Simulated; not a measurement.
## FeB-type GdSi

Method: r²SCAN, scalar-relativistic; collinear spin; PAW, 500 eV, 4×8×6 k-mesh, Gaussian smearing of 0.05 eV; PAW files: the program's generated set soft_2.

```
Gd Si
1.0
     7.95128    0.00000    0.00000
     0.00000    3.88840    0.00000
     0.00000    0.00000    5.75595
Gd Si
4 4
Cartesian
  6.5261 0.9721 0.6658
  2.5505 0.9721 2.2122
  1.4251 2.9163 5.0902
  5.4008 2.9163 3.5437
  -0.2702 0.9721 3.5755
  3.7055 0.9721 5.0585
  8.2215 2.9163 2.1805
  4.2458 2.9163 0.6975
```

The start was a prototype's sites filled with these elements; the Crystallography Open Database holds the compound in this structure.

Magnetic state: ferromagnetic, site spin moments Gd 7.23; Si -0.06 μB.

The cell is relaxed to zero pressure at this level.

The cell has space group Pnma (read at 0.01 Å). In it the stress is 0.05, 0.09, 0.07, 0.00, 0.00, 0.00 GPa and the largest force component 0.007 eV/Å. Each change below starts from this cell, without further relaxation. Stress is in GPa, positive in compression, in the order xx, yy, zz, yz, xz, xy; energies are counted from the cell above and are free energies with the smearing's entropy, which match forces and stress in a metal.

Task: What happens when atom 4 (Gd) is moved by 0.05 Å along z?

Result: The energy changes by 7.9 meV per cell, and the force on it along the shift is -0.318 eV/Å (−F/u = 6.36 eV/Å²). Stress: 0.05, 0.20, 0.12, 0.00, -0.16, 0.00.
```
atom  Fx (eV/Å)     Fy      Fz
 Gd1      0.004  0.000   0.067
 Gd2      0.019  0.000   0.019
 Gd3      0.002  0.000   0.029
 Gd4      0.050  0.000  -0.318
 Si5      0.013  0.000   0.001
 Si6     -0.059  0.000   0.049
 Si7     -0.020  0.000   0.021
 Si8     -0.008  0.000   0.133
```

Task: What stress follows from an engineering strain of -1 % in yy, atoms carried along?

Result: 0.72, 1.79, 0.55, 0.00, 0.00, 0.00 GPa; the energy changes by 10.3 meV per cell.
```
atom  Fx (eV/Å)     Fy      Fz
 Gd1      0.014  0.000  -0.027
 Gd2      0.014  0.000   0.027
 Gd3     -0.014  0.000   0.027
 Gd4     -0.014  0.000  -0.027
 Si5     -0.014  0.000   0.041
 Si6     -0.014  0.000  -0.041
 Si7      0.014  0.000  -0.041
 Si8      0.014  0.000   0.041
```
The change of the stress over the strain gives a clamped-atom stiffness of about 170 GPa for this component, a secant value that lies under the elastic constant in tension and over it in compression, by several per cent for each per cent of strain.
In a harmonic crystal the energy would rise by V(½Cε² − σ₀ε), with σ₀ the stress of the unstrained cell, = 10.4 meV, which matches.

Without a U the 4f levels of Gd lie too near the Fermi level, so their share of the states there, and what hangs on it, is overstated. No spin–orbit coupling, a notable omission for heavy elements. The run wasn't fully tested for a lower electronic state. Site moments are of spin, integrated over atomic spheres. The moments were started parallel, and the real magnetic order may be another.

Both distortions raise the energy and meet restoring forces, and the pattern of those forces follows the bonding. When Gd4 moves along z, the largest reaction falls on Si8, whose contacts with it run mostly along that axis. Si5, bonded to it almost at right angles to the shift, feels hardly any force.

Compression along y shortens the zigzag Si chains characteristic of the FeB type. The Si atoms are then pushed apart across the chain, as expected if the covalent Si–Si bonds resist shortening, even though this narrows the Si–Si–Si angle further. Letting the atoms follow these forces would lower the stiffness below the clamped value of about 170 GPa.

The Gd moment of 7.23 μB fits a half-filled 4f shell with a small parallel contribution, probably from 5d states. Formally, trivalent Gd supplies one electron more than a two-bonded Si chain needs, which suggests occupied Gd 5d–Si antibonding states and metallic conduction. One positive force constant and one axial strain don't establish dynamical or full elastic stability.

Run times: 3 timed runs behind this (inputs of 8 atoms) took 66 s to 1.9 min of wall time each, on 4 threads of Intel Xeon 6975P-C (Granite Rapids). Launch command: `dft run input.yaml --threads 4 --pin off --max-ram 8192MiB --backend cpu --events-out ev --progress --plain --runs-dir out`. The hosts were shared with other jobs. The program was a development build.
